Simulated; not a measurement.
Start of a relaxation of As₂Se₃:

```cif
data_structure
_symmetry_space_group_name_H-M 'P-3m1'
_symmetry_Int_Tables_number 164
_cell_length_a 4.8396
_cell_length_b 4.8396
_cell_length_c 5.9291
_cell_angle_alpha 90.000
_cell_angle_beta 90.000
_cell_angle_gamma 120.000
_cell_volume 120.26
loop_
_atom_site_label
_atom_site_type_symbol
_atom_site_symmetry_multiplicity
_atom_site_Wyckoff_symbol
_atom_site_fract_x
_atom_site_fract_y
_atom_site_fract_z
_atom_site_occupancy
As1 As 2 d 0.33333 0.66667 0.16000 1
Se1 Se 1 a 0.00000 0.00000 0.00000 1
Se2 Se 2 d 0.33333 0.66667 0.63300 1
```

Computed with DFT PBE, scalar-relativistic, plane waves, PAW. Cutoff 420 eV, Gaussian smearing, Γ-centred meshes. Cell and atoms relax first on a coarse mesh and then on a converged one. In between, the cell is made exact in the group found at 0.06 Å. The steps can't lower the symmetry of their start. No spin polarisation.

A guess keeps its type if space group and coordination stay and the shape of the cell changes little (axis ratios within about 15 %, angles within 6°); the volume may change.

Task: Does it keep its structure type, or change into something else?

Result: It doesn't keep its type. The symmetry stays P-3m1 (No. 164). The volume per atom grows by 6.7 %, from 24.1 to 25.7 Å³. The shortest distance goes from 2.80 Å (As–Se) to 2.64 Å (As–Se). The ratio c/a of the conventional cell changes by a factor of 2.19. Counting neighbours within 15 % of an atom's shortest distance, the start has As 8, Se 6/8 and the end As 6, Se 3/6. In detail, at the end As has 3 Se at 2.64 Å and 3 Se at 2.82 Å; around Se on a site of symmetry -3m lie 6 As at 2.82 Å; around Se on a site of symmetry 3m lie 3 As at 2.64 Å.

```
As Se
1.0
     3.80866    0.00000    0.00000
    -1.90433    3.29840    0.00000
     0.00000    0.00000   10.21137
As Se
2 3
Direct
  0.33333 0.66667 0.17336
  0.66667 0.33333 0.82664
  0.00000 0.00000 0.00000
  0.33333 0.66667 0.68360
  0.66667 0.33333 0.31640
```

The last run used a 12×12×4 mesh (in the run's order of axes) for its 5-atom cell and Gaussian smearing of 0.02 eV. Weakly bound directions are ill-defined at this level, which has no dispersion term. A structure relaxed within its symmetry needn't be a true minimum.

In counts of neighbours, a slash parts the counts of unlike sites.

Wall times with 5 atoms in the input, where recorded: PBE single point, 13 s; PBE cell relaxation (2 runs), 4.2 to 7.7 min each. They ran on one thread of Arm Neoverse N1. Launch command: `dft run input.yaml --threads 1 --pin off --max-ram 2560MiB --backend cpu --events-out ev --progress --plain --runs-dir out`. Each time covers all that its run computed. The hosts were shared, and the program was a development build.
